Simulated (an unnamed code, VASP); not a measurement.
# Cross-check of Al27TeN26 (Te_N) between VASP and the unnamed code, part 3 of 3

Aim: how closely do two programs agree when they are given the same cell, functional and k mesh? Of the first pair: The structure shown is the start of the unnamed-code relaxation below; VASP solves that cell, so the two are compared at the walk's first step.

VASP 6.6.1 and the unnamed code.

So far. Step 3 (VASP: single point, r2SCAN, start cell, pair 1): The run ends at a pressure of 13.71 GPa, with forces up to 24 eV/Å. Step 6 (VASP: single point, r2SCAN, relaxed atoms in a fixed …): The run ends at a pressure of 6.45 GPa, with forces up to 0.010 eV/Å.

## Step 9: VASP: single point, r2SCAN, pair 3

Level of this step: r2SCAN; plane waves and PAW (Al, N, Te) (VASP).

The same cell, functional, mesh and smearing now go to VASP, with its own data sets.

The input, INCAR:

```
SYSTEM = Al27TeN26
PREC = Accurate
ENCUT = 580
EDIFF = 1E-06
NELM = 120
ISMEAR = -1
SIGMA = 0.01
LREAL = Auto
ALGO = Normal
METAGGA = R2SCAN
LASPH = .TRUE.
NELECT = 216
NBANDS = 152
LORBIT = 11
LWAVE = .FALSE.
LCHARG = .FALSE.
ISIF = 2
ISYM = 0
GGA_COMPAT = .FALSE.
EFERMI = MIDGAP
LMIXTAU = .TRUE.
KPAR = 4
```

The input, POSCAR:

```
Al27TeN26
1.0
    0.0000000000      6.5541898631      6.5541898631
    6.5541898631      0.0000000000      6.5541898631
    6.5541898631      6.5541898631      0.0000000000
Al N Te
27 26 1
Direct
    0.9995457536      0.0003986080      0.9995005010
    0.9991979474      0.0000868900      0.3335529007
    0.9995716777      0.0004293675      0.6670371570
    0.9992015024      0.3344795806      0.9991562498
    0.9992068352      0.3344775830      0.3335541829
    0.9983476576      0.3333663001      0.6674101801
    0.9995690342      0.6679455910      0.9995237818
    0.9983377517      0.6683216820      0.3324649480
    0.9983228732      0.6683453163      0.6674268401
    0.3335981532      0.0000868900      0.9991526949
    0.3335918637      0.0001036832      0.3335466112
    0.3325126129      0.9991968786      0.6674095125
    0.3335994354      0.3344775830      0.9991615827
    0.3134965471      0.3143797055      0.3134512946
    0.3138981007      0.3147509997      0.7243009038
    0.3325102005      0.6683216820      0.9982924992
    0.3138793225      0.7252419101      0.3138340700
    0.3324872940      0.6683950833      0.6674682945
    0.6670824096      0.0004293675      0.9995264252
    0.6674547650      0.9991968786      0.3324673604
    0.6674827036      0.9991700380      0.6674374511
    0.6674554326      0.3333663001      0.9983024052
    0.7243461562      0.3147509997      0.3138528482
    0.6675254954      0.3333483638      0.6674802429
    0.6674720926      0.6683453163      0.9982776207
    0.6675135470      0.6683950833      0.3324420415
    0.6664685404      0.6673190923      0.6664232879
    0.0836266352      0.0844967297      0.0835813827
    0.0837815992      0.0846719410      0.4154087260
    0.0835550804      0.0844071657      0.7497253804
    0.0837916051      0.4163281258      0.0837463526
    0.0756292999      0.4178844847      0.4169701939
    0.0757509408      0.4178859278      0.7568821614
    0.0835508231      0.7506297104      0.0835055706
    0.0757342648      0.7578109700      0.4169730329
    0.0835363859      0.7506319966      0.7497235571
    0.4154539785      0.0846719410      0.0837363467
    0.4170080074      0.0765079915      0.4169627550
    0.4170301266      0.0766084410      0.7568759417
    0.4170154464      0.4178844847      0.0755840474
    0.4171242623      0.4179983907      0.7566919846
    0.4170182854      0.7578109700      0.0756890123
    0.4171127432      0.7576338867      0.4170674906
    0.4170844268      0.7507181104      0.7498092331
    0.7497706328      0.0844071657      0.0835098279
    0.7569211942      0.0766084410      0.4169848742
    0.7497711896      0.0843921500      0.7497259371
    0.7569274138      0.4178859278      0.0757056883
    0.7567372372      0.4179983907      0.4170790098
    0.7498635335      0.4179362180      0.7498182810
    0.7497688096      0.7506319966      0.0834911334
    0.7498544856      0.7507181104      0.4170391742
    0.7498621779      0.7507015354      0.7498169254
    0.4163046275      0.4172005494      0.4162593750
```

The input, KPOINTS:

```
Points of the shifted mesh
8
Reciprocal
 0.2500000000  0.2500000000  0.2500000000 1
 0.2500000000  0.2500000000  0.7500000000 1
 0.2500000000  0.7500000000  0.2500000000 1
 0.2500000000  0.7500000000  0.7500000000 1
 0.7500000000  0.2500000000  0.2500000000 1
 0.7500000000  0.2500000000  0.7500000000 1
 0.7500000000  0.7500000000  0.2500000000 1
 0.7500000000  0.7500000000  0.7500000000 1
```

The projector-augmented-wave data sets are Al, N and Te (PBE family, release 64).

On the command line:

```sh
$ mpirun -np 8 vasp_std
```

Numbers of over 12 decimals in the logs are rounded to 6 here.

The program printed:

```text
[banner, memory and clock lines left out]
running    8 mpi-ranks, on    1 nodes
[...]
|                                                                             |
|           W    W    AA    RRRRR   N    N  II  N    N   GGGG   !!!           |
|           W    W   A  A   R    R  NN   N  II  NN   N  G    G  !!!           |
|           W    W  A    A  R    R  N N  N  II  N N  N  G       !!!           |
|           W WW W  AAAAAA  RRRRR   N  N N  II  N  N N  G  GGG   !            |
|           WW  WW  A    A  R   R   N   NN  II  N   NN  G    G                |
|           W    W  A    A  R    R  N    N  II  N    N   GGGG   !!!           |
|                                                                             |
|     For optimal performance we recommend to set                             |
|       NCORE = 2 up to number-of-cores-per-socket                            |
|     NCORE specifies how many cores store one orbital (NPAR=cpu/NCORE).      |
|     This setting can greatly improve the performance of VASP for DFT.       |
[...]
DAV:   5    -0.648511180607E+03   -0.27083E-01   -0.27065E-01  3016   0.141E+00BRMIX: very serious problems
 the old and the new charge density differ
 old charge density:   217.00000 new  216.00000
BRMIX: very serious problems
 the old and the new charge density differ
 old charge density:   217.00000 new  216.00000
BRMIX: very serious problems
 the old and the new charge density differ
 old charge density:   217.00000 new  216.00000
BRMIX: very serious problems
 the old and the new charge density differ
 old charge density:   217.00000 new  216.00000
    0.469E+01
DAV:   6    -0.550226533905E+03    0.98285E+02   -0.20963E+02  2856   0.325E+01    0.231E+01
DAV:   7    -0.530372282563E+03    0.19854E+02   -0.11041E+01  2680   0.992E+00    0.127E+01
DAV:   8    -0.546911324043E+03   -0.16539E+02   -0.13108E+01  2632   0.102E+01    0.641E+00
DAV:   9    -0.529612037048E+03    0.17299E+02   -0.94504E+00  2584   0.961E+00    0.186E+00
[...]
DAV:  22    -0.533976907495E+03   -0.11793E-04   -0.42932E-06  2624   0.754E-03    0.144E-02
DAV:  23    -0.533976906316E+03    0.11786E-05   -0.20332E-07  1456   0.168E-03    0.130E-02
DAV:  24    -0.533976905650E+03    0.66659E-06   -0.80955E-07  1416   0.289E-03
   1 F= -.53397691E+03 E0= -.53397691E+03  d E =0.000000E+00
```

OUTCAR, selected parts (step 9):

```text
  Total       21.4738100     21.4759699     21.4732275     -0.8280119     -0.8281595     -0.8281708
  in kB       61.0987941     61.1049396     61.0971367     -2.3559178     -2.3563376     -2.3563698
  external PRESSURE =      61.1002901 kB  Pullay stress =       0.0000000 kB

 POSITION                                       TOTAL-FORCE (eV/Angst)
 -----------------------------------------------------------------------------------
      6.55353     13.10213      6.55383         0.035637      0.040429      0.035217
      2.18674      8.73510      6.54950         0.039366      0.039518      0.114450
      4.37470     10.92327      6.55420         0.042996      0.044954      0.045127
      8.74090     13.09762      8.74120         0.039718      0.115461      0.040078
      4.37841      8.73517      8.74122         0.018778      0.042654      0.046516
      6.55928     10.91769      8.72831         0.038540      0.048989      0.044409
     10.92891     13.10243     10.92921         0.044666      0.045899      0.044480
      6.55935      8.72233     10.92360         0.037331      0.045205      0.048508
      8.75490     10.91764     10.92366         0.033660      0.047731      0.044873
      6.54921      8.73510      2.18704         0.114376      0.039314      0.039534
      2.18681      4.37255      2.18710         0.043943      0.015205      0.044035
     10.92325      6.55368      8.72828         0.049179      0.037787      0.044035
      8.74092      8.73517      4.37870         0.046754      0.042754      0.018544
      4.11492      4.10914      4.11522         0.002034      0.001918      0.002007
[...]
-----------------------------------------------------------------------------------
    total drift:                                0.000360      0.019173     -0.000575

  FREE ENERGIE OF THE ION-ELECTRON SYSTEM (eV)
  ---------------------------------------------------
  free  energy   TOTEN  =      -533.9769056495 eV

  energy  without entropy=     -533.9769056495  energy(sigma->0) =     -533.97690565

[... 1 part as in an earlier step ...]
```

The run ends at a pressure of 6.11 GPa, with forces up to 0.14 eV/Å.

## Step 10: Side by side

Compared:

| quantity | unnamed code | VASP | difference |
| --- | --- | --- | --- |
| gap on the k mesh (eV) | 3.212 | 3.191 | +0.022 |

Forces on 7 of the 54 atoms, those with the largest forces and the largest differences (eV/Å; atoms numbered as in POSCAR):

| atom | unnamed code x, y, z | VASP x, y, z |
| --- | --- | --- |
| Al4 | 0.044, 0.114, 0.045 | 0.040, 0.115, 0.040 |
| N33 | -0.050, -0.118, -0.028 | -0.051, -0.128, -0.027 |
| N35 | -0.051, -0.028, -0.117 | -0.051, -0.027, -0.128 |
| N39 | -0.117, -0.051, -0.028 | -0.128, -0.051, -0.027 |
| N42 | -0.117, -0.028, -0.051 | -0.128, -0.027, -0.051 |
| N46 | -0.028, -0.051, -0.117 | -0.028, -0.051, -0.128 |
| N48 | -0.028, -0.117, -0.051 | -0.027, -0.129, -0.051 |

The forces differ by 4.2 meV/Å r.m.s., which is 8.2 % of the r.m.s. force of 0.051 eV/Å (both taken over all components). A gap on the mesh is an upper bound, since the band edges may lie between its points. The cell carries a charge of +1 e against a uniform background, so its pressure also hangs on how the neutralising background is counted, and in a defect's cell a gap may be the spacing between its levels.

## Step 11: Results

| Item | Value |
| --- | --- |
| r.m.s. force difference (single point, r2SCAN, start cell, pair 1) | 0.93 % of the r.m.s. force |
| difference in gap on the k mesh (single point, r2SCAN, relaxed atoms in a fixed cell, pair 2) | 0.017 eV |
| r.m.s. force difference (single point, r2SCAN, pair 3) | 4.2 meV/Å |

In words: The r.m.s. force difference is 4.2 meV/Å (single point, r2SCAN, pair 3), within the 12 meV/Å picked in this series as the mark of a large difference. The data sets hold unlike numbers of valence electrons (226 in the unnamed code and 216 in VASP), so part of the differences may come from the potentials. How closely two codes agree says nothing of how well the functional describes the real material.

[Lines on the potential files, build, host, timing and source positions are cut from VASP's logs without a mark.]

[Logs are printed without paths, hosts, clocks, repeated set-up lines and the standing remarks that a program may print on its own settings, such as how far it seeks lower states.]

[Hosts, paths, dates, database ids (printed as entryN), source tags and the programs' standing remarks are cut or masked in the printed files.]

[VASP runs that did not converge can be left out without a line of their own.]
